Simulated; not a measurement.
Level of theory: DFT PBE, scalar-relativistic, plane waves, PAW. Settings: cutoff 420 eV, Γ-centred meshes spaced at most about 0.3 Å⁻¹, and about 0.25 Å⁻¹ or finer for metals (2π included), Gaussian smearing. Spin is collinear.

Temperature and zero-point effects are left out.

Two forms of Y2CrAs4 were relaxed alike.

A. (parallel moments up to 3.0 μB)

```cif
data_structure
_symmetry_space_group_name_H-M 'R-3m:H'
_symmetry_Int_Tables_number 166
_cell_length_a 4.2768
_cell_length_b 4.2768
_cell_length_c 28.1151
_cell_angle_alpha 90.000
_cell_angle_beta 90.000
_cell_angle_gamma 120.000
_cell_volume 445.37
loop_
_atom_site_label
_atom_site_type_symbol
_atom_site_symmetry_multiplicity
_atom_site_Wyckoff_symbol
_atom_site_fract_x
_atom_site_fract_y
_atom_site_fract_z
_atom_site_occupancy
Y1 Y 6 c 0.66667 0.33333 0.76289 1
Cr1 Cr 3 a 0.00000 0.00000 0.00000 1
As1 As 6 c 0.00000 0.00000 0.70565 1
As2 As 6 c 0.00000 0.00000 0.83984 1
```

B. (parallel moments up to 2.7 μB)

```cif
data_structure
_symmetry_space_group_name_H-M 'P4/mmm'
_symmetry_Int_Tables_number 123
_cell_length_a 6.3126
_cell_length_b 6.3126
_cell_length_c 4.0168
_cell_angle_alpha 90.000
_cell_angle_beta 90.000
_cell_angle_gamma 90.000
_cell_volume 160.06
loop_
_atom_site_label
_atom_site_type_symbol
_atom_site_symmetry_multiplicity
_atom_site_Wyckoff_symbol
_atom_site_fract_x
_atom_site_fract_y
_atom_site_fract_z
_atom_site_occupancy
Y1 Y 2 f 0.00000 0.50000 0.00000 1
Cr1 Cr 1 b 0.00000 0.00000 0.50000 1
As1 As 4 k 0.72647 0.72647 0.50000 1
```

Task: Which is lower in energy, and by how much?

Result: A is lower, by 39 meV/atom. A has space group R-3m (No. 166), 21.2 Å³/atom and no gap on its mesh; B has space group P4/mmm (No. 123), 22.9 Å³/atom and no gap. Counting As atoms around Cr and Y (those within 1.25 times the shortest such distance or 1.15 times the sum of covalent radii), A has Y 9, Cr 6 and B has Y 8, Cr 4. A holds As–As nets (shortest 2.50 Å); in B the shortest As–As distance is 2.86 Å, near bonding range too. The denser one is the lower, and pressure would at first widen the difference. Both come from invented guesses. The lowest form computed isn't among them: it has space group Cmmm (No. 65), 26.8 Å³/atom and lies 19 meV/atom below the best shown.

The magnetic state reached may not be the lowest. Cells relaxed within their symmetry can be saddle points. Some structure types and database cells were kept out of the candidates from the start, so a known form may be missing.
